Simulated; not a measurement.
**NaMoS2: input and output**

The input, for the program (plane waves, PAW):

```yaml
crystal:
  lattice:
    - [0.0, 0.0, 5.420784]
    - [6.274055, 0.0, 0.0]
    - [3.137028, 5.435841, -2.710392]
  atoms:
    - { symbol: S, position: [0.865, 0.085, 0.23] }
    - { symbol: S, position: [0.635, 0.915, 0.77] }
    - { symbol: S, position: [0.135, 0.315, 0.77] }
    - { symbol: S, position: [0.365, 0.685, 0.23] }
    - { symbol: Na, position: [0.28, 0.72, 0.56] }
    - { symbol: Na, position: [0.72, 0.28, 0.44] }
    - { symbol: Mo, position: [0.0, 0.0, 0.0] }
    - { symbol: Mo, position: [0.5, 0.0, 0.0] }
  symmetry: { tolerance: 0.0003 }
kpoints:
  mp_grid: { grid: [7, 7, 7], shift: [0, 0, 0] }
  band_path:
    path:
      - [0.0, 0.0, 0.0]
      - [0.0, 0.0, 0.5]
      - [-0.37569153, 0.0, 0.68784576]
      - [-0.62430847, 0.0, 0.31215424]
      - [0.0, 0.0, 0.0]
      - [0.0, -0.66652259, -0.3332613]
      - [0.0, -0.33347741, 0.3332613]
      - [0.0, 0.0, 0.5]
      - [0.0, 0.0, 0.0]
      - [-0.5, 0.0, 0.5]
      - [-0.5, -0.5, 0.25]
    npoints: 6
magnetization:
  spin_polarized: false
scf:
  occupations: { method: fermi_dirac }
  lower_state_search: "off"
  max_iter: 200
hamiltonian:
  pseudopotentials: { kind: paw }
  xc: pbesol
basis:
  ecutwfc: 420
  fft_grid_basis: typed
output:
  forces: true
  stress: true
  eigenvalues: true
  bader: true
  populations: true
  elf: true
  write_potential: true
  volumetric_format: npy
  dos:
    e_range: [-12, 8]
    de: 0.05
    projected: { site_lists: { Mo: [Mo], Na: [Na], S: [S] } }
checkpoint:
  read: saved_state
```

The saved state is an earlier solution for the same cell, perhaps on another mesh. 

Parts of the output:

```
Pseudopotentials: kind: paw
Pseudopotential: S, paw, valence charge 6, recommended cutoff 420 eV (normal), S.paw
Pseudopotential: Na, paw, valence charge 9, recommended cutoff 420 eV (normal), Na.paw
Pseudopotential: Mo, paw, valence charge 14, recommended cutoff 420 eV (normal), Mo.paw
Functional definition: PBEsol
  exchange = pbesol_x
  correlation = pbesol_c
Crystal: 8 atoms, lattice volume = 184.875 Å³
Basis set: ecut = 420 eV, 3585 PW (Γ), exchange–correlation on 80×90×96 points (8 copies of the dense FFT grid, shifted against one another)
Bands: 43, of which v1, the nominal top of the filled ones, is band 35 counted from 1 (34 counted from 0)
Symmetry: 4 space group operations
Space group: I222 (ITA 23), of the structure as read, at distance tolerance 1.7e-3 Å
k-points: 64 of 343 (time reversal used)
Initial density: read from a saved state, or passed on in memory by an earlier SCF of this step, an earlier step, the calling program or the single point that the run made first
Functional: x = pbesol(κ = 0.804, μ = 0.1235), c = pbesol(β = 0.046)
SCF iter   1: F=—  Δρ=1.63e-3  dr2=2.58e-3
SCF iter   2: F=—  Δρ=6.71e-4  dr2=5.42e-4
SCF iter   3: F=—  Δρ=1.13e-4  dr2=2.25e-5
SCF iter   4: F=—  Δρ=2.35e-5  dr2=1.67e-6
SCF iter   5: F=—  Δρ=9.66e-6  dr2=2.04e-7
SCF iter   6: F=-16290.6424 eV  Δρ=1.23e-6  dr2=1.59e-9
Free energy (F): -16290.6424 eV
Harris-Foulkes:  -16290.6424 eV  (|F-HF|=3.00e-9)
Internal energy: -16290.5194 eV  (E = F + TS)
E sigma→0 (E₀):  -16290.5809 eV
Entropy (-TS):   -0.1231 eV (-15.381 meV/atom)
Fermi energy:    6.8452 eV
--- Per-component energies (eV) ---
  E_band       = -913.9053
  E_kinetic    = 1572.4005
  E_local      = -7427.7826  (includes V_loc(G=0)·N_el)
  E_nonlocal   = 640.0472
  E_hartree    = 2802.0540
  E_xc         = -831.0176
  E_vxc        = -912.1109  (∫ρ·V_xc dr)
  E_paw        = -9133.5549  (= ΣΔE_a)
  E_vpaw       = -390.5688  (= ΣTr[D̂ρ^β])
  E_aug_tail   = 0.0000  (compensation charges beyond the density's cutoff)
  E_ewald      = -3913.4418
  E_core_change = 0.7758  (= ΣΔE_core)
  E_smearing   = -0.1231  (= −TS)
--- Forces (eV/Å), atoms counted from 1 ---
  atom   1  S      0.8669     0.3300    -0.0231
  atom   2  S     -0.8669    -0.3300    -0.0231
  atom   3  S      0.8669    -0.3300     0.0231
  atom   4  S     -0.8669     0.3300     0.0231
  atom   5  Na     0.0000     0.6897     0.0000
  atom   6  Na     0.0000    -0.6897     0.0000
  atom   7  Mo     0.0000     0.0000     0.0000
  atom   8  Mo     0.0000     0.0000     0.0000
--- Stress (GPa, compression-positive) ---
        6.9459       0.0000       0.0000
        0.0000       8.1722       0.0000
        0.0000       0.0000      14.4141
  P = ⅓ Tr σ = 9.8441 GPa (98.441 kbar)
--- Löwdin populations: 8 sites ---
  site symbol       q [e]
     0      S      6.2837
     1      S      6.2837
     2      S      6.2837
     3      S      6.2837
     4     Na      8.3263
     5     Na      8.3263
     6     Mo     13.8778
     7     Mo     13.8464
  spilling = 0.0070 (of n_electrons = 70.0000)
```

Origin: a known structure type with other elements, at an estimated volume, so it need not be a known compound. Caveats: many states at the Fermi level without spin polarisation, so a magnetic state may lie lower.

Time and hardware: the run behind this (8 atoms in its input) took 92 s on one thread (processor not recorded). The program was a development build.
